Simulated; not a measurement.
Computed with an electronic-structure code, DFT PBE, scalar-relativistic, plane waves, PAW, and for the lanthanide a 4f-in-core norm-conserving potential. All cells share a 690 eV cutoff and Γ-centred k meshes spaced about 0.3 Å⁻¹ or finer (0.25 for metals, 2π included). No spin polarisation.

These are static total energies at zero pressure.

Compare these two cells of TmMg, each relaxed at this level.

A.

```yaml
crystal:
  lattice:
    - [3.35978, 0.00000, 0.00000]
    - [-1.67989, 2.90965, 0.00000]
    - [0.00000, 0.00000, 11.01811]
  atoms:
    - { symbol: Tm, position: [0.33333, 0.66667, 0.12807] }
    - { symbol: Tm, position: [0.66667, 0.33333, 0.87194] }
    - { symbol: Mg, position: [0.66667, 0.33333, 0.38187] }
    - { symbol: Mg, position: [0.33333, 0.66667, 0.61813] }
```

B.

```yaml
crystal:
  lattice:
    - [3.45094, 0.00000, 0.00000]
    - [-1.72547, 2.98860, 0.00000]
    - [0.00000, 0.00000, 10.59977]
  atoms:
    - { symbol: Tm, position: [0.33333, 0.66667, 0.75000] }
    - { symbol: Tm, position: [0.66667, 0.33333, 0.25000] }
    - { symbol: Mg, position: [0.00000, 0.00000, 0.00000] }
    - { symbol: Mg, position: [0.00000, 0.00000, 0.50000] }
```

**Question.** Which form is favoured at zero pressure, and by what margin per atom?

**Answer.** B is lower, by 9 meV/atom. A has Tm and Mg ordered on hcp sites, space group P-3m1 (No. 164), 26.9 Å³/atom and no gap on its mesh; B has Tm and Mg ordered on dhcp sites, space group P6_3/mmc (No. 194), 27.3 Å³/atom and no gap. In A, Tm is surrounded by 9 Tm at 3.36–3.42 Å and 3 Mg at 3.40 Å; Mg is surrounded by 9 Mg at 3.25–3.36 Å and 3 Tm at 3.40 Å. In B, Tm is surrounded by 6 Mg at 3.32 Å and 6 Tm at 3.45 Å; Mg has 6 Tm at 3.32 Å and 6 Mg at 3.45 Å. Both come from trial cells of a structure search, whose lowest cell (caesium chloride type, Pm-3m, 26.1 Å³/atom) lies 85 meV/atom below the lower of the two. The part of the Crystallography Open Database at hand lists TmMg in space group No. 221, which no cell shown has.

For metals, differences of a few meV/atom aren't resolved. With atoms moved at random, B ended within 5 meV/atom of its own energy, in a cell of lower symmetry. Other cells relaxed within their symmetry can be saddle points. Some types were kept out of the candidates beforehand, so the set may lack a known form.

The lanthanide is trivalent by construction, without f bands, f moments or other valences.

Cost: 3 of the runs behind this (PBE cell relaxation; inputs of 2 to 4 atoms) took 17 to 63 s of wall time each, on one thread of Arm Neoverse V2. Launch command: `dft run input.yaml --threads 1 --pin off --max-ram 2816MiB --backend cpu --events-out ev --progress --plain --runs-dir out`. The hosts were shared with other jobs. The program was a development build.
